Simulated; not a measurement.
The elements of this relaxed trial crystal are hidden behind letters.

```
lattice vectors (Å)
   4.5469    0.0000    0.0000
   0.0000    4.5469    0.0000
   0.0000    0.0000    8.1898
fractional positions
X 0.0000 0.0000 0.0000
X 0.0000 0.5000 0.5000
X 0.5000 0.0000 0.5000
Z 0.0000 0.0000 0.3198
Z 0.0000 0.5000 0.8355
Z 0.5000 0.0000 0.8355
Z 0.5000 0.5000 0.3298
Z 0.0000 0.0000 0.6802
Z 0.0000 0.5000 0.1645
Z 0.5000 0.0000 0.1645
Z 0.5000 0.5000 0.6702
Q 0.5000 0.5000 0.0000
```

All numbers below come from DFT PBE, scalar-relativistic, plane waves, PAW. Settings of the last relaxation (12-atom cell): 420 eV, 8×8×6 k points, Gaussian smearing of 0.10 eV, no spin polarisation.

* Space group: P4/mmm (No. 123)
* Conventional cell: a = 4.547 Å, c = 8.190 Å
* Volume per atom: 14.11 Å³
* Density: 4.55 g/cm³
* Formation energy: −0.41 eV/atom
* Gap on the 8×8×6 mesh of the 12-atom cell: 0 eV (a metal)

Energies are uncorrected and count from the elements' standard states at the same level.

Question: X is a d-block element of period 4, Z is a p-block element of period 3 and Q is a d-block element of period 5. Which elements are they?

Answer: X = Ti, Z = Si, Q = Mo, so the formula is Ti3Si8Mo. Density times volume gives a mean mass of 4.55 × 14.11/1.6605 = 38.7 u per atom, and this set has 38.7 u. Around Ti on a site of symmetry 4/mmm lie 10 Si at 2.62–2.64 Å and 4 Mo at 3.22 Å; Si on a site of symmetry 4mm is surrounded by 4 Si at 2.61 Å, 5 Ti at 2.62–2.71 Å, 1 Si at 2.95 Å and 4 Si at 3.22 Å; Mo has 10 Si at 2.64–2.70 Å and 4 Ti at 3.22 Å; 3 more sites not described. Other sets within the hints have nearly the same mass, so mass alone doesn't settle it; this one was computed.

A structure relaxed within its symmetry needn't be a true minimum.

Wall-clock times with 12 atoms in the input, where recorded: PBE single point (2 runs), 13 to 60 s each; PBE cell relaxation (2 runs), 2.3 to 5.9 min each. They ran on one thread of Intel Xeon at 2.7 GHz. Launch command: `dft run input.yaml --threads 1 --pin off --max-ram 2560MiB --backend cpu --events-out ev --progress --plain --runs-dir out`. This isn't a like-for-like benchmark. The hosts were shared, and the program was a development build.
